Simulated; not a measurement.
Level of theory: DFT PBE, scalar-relativistic, plane waves, PAW. All cells share a 420 eV cutoff and Γ-centred k meshes spaced at most about 0.3 Å⁻¹ (about 0.25 or finer for metals, 2π included). Spin is collinear in cells that carry moments; the others ran without spin or lost their moments.

Temperature and zero-point effects are left out.

Two forms of Mn2VO3 were relaxed alike.

A. (no moments)

```yaml
crystal:
  lattice:
    - [3.81713, 0.00000, 0.00000]
    - [0.00000, 3.81713, 0.00000]
    - [0.00000, 0.00000, 3.86555]
  atoms:
    - { symbol: Mn, position: [0.00000, 0.50000, 0.00000] }
    - { symbol: Mn, position: [0.50000, 0.00000, 0.00000] }
    - { symbol: V, position: [0.00000, 0.00000, 0.50000] }
    - { symbol: O, position: [0.50000, 0.50000, 0.00000] }
    - { symbol: O, position: [0.00000, 0.50000, 0.50000] }
    - { symbol: O, position: [0.50000, 0.00000, 0.50000] }
```

B. (opposed, unequal moments (Mn +2.4, V -0.4 μB) on the magnetic atoms, averaged by element; signs in the order of the file + + − 0 0 0)

```yaml
crystal:
  lattice:
    - [2.82129, 0.00000, 0.00000]
    - [0.00000, 2.82129, 0.00000]
    - [0.00000, 0.00000, 7.79014]
  atoms:
    - { symbol: Mn, position: [0.00000, 0.00000, 0.90429] }
    - { symbol: Mn, position: [0.50000, 0.50000, 0.54155] }
    - { symbol: V, position: [0.50000, 0.50000, 0.29344] }
    - { symbol: O, position: [0.00000, 0.00000, 0.60579] }
    - { symbol: O, position: [0.00000, 0.00000, 0.23369] }
    - { symbol: O, position: [0.50000, 0.50000, 0.92125] }
```

Question: Which would you expect to be lower, and how large is the difference?

Answer: B is lower, by 18 meV/atom. A has space group P4/mmm (No. 123), 9.4 Å³/atom and no gap on its mesh; B has space group P4mm (No. 99), 10.3 Å³/atom and no gap. Counting O atoms around Mn and V (those within 1.25 times the shortest such distance or 1.15 times the sum of covalent radii; a plus sign parts nearer from farther groups; a slash parts the counts of unlike sites), A has Mn 4, V 4 and B has Mn 4/4+1, V 4. Their magnetic states differ too, which can make part of the margin. The lower one is the more open, so pressure narrows the difference. In A, around Mn lie 4 O at 1.91–1.93 Å, 4 Mn at 2.70 Å and 4 V at 2.72 Å; around V lie 4 O at 1.91 Å and 8 Mn at 2.72 Å; around O on a site of symmetry 4/mmm lie 4 Mn at 1.91 Å; 1 more site not described. In B, Mn on its first site is surrounded by 4 O at 2.00 Å and 1 O at 2.33 Å; V is surrounded by 1 Mn at 1.93 Å and 4 O at 2.05 Å; O on its first site is surrounded by 4 Mn at 2.06 Å and 1 Mn at 2.33 Å; 3 more sites not described. Both come from invented guesses. The lowest form computed is the arrangement of A with opposed, unequal moments (Mn +2.5, V -0.9 μB) (P4/mmm), 166 meV/atom below it.

For metals, differences of a few meV/atom aren't resolved. In such compounds of Mn and V a zero gap at this level may well be an artefact, since no Hubbard U is applied. In P4/mmm an odd number of electrons in the primitive cell allows no gap without spin; a larger cell or a magnetic state could open one. Another magnetic order may lie lower. Cells relaxed within their symmetry can be saddle points. Some candidate types were left out of the draw beforehand, so a known form may be missing.
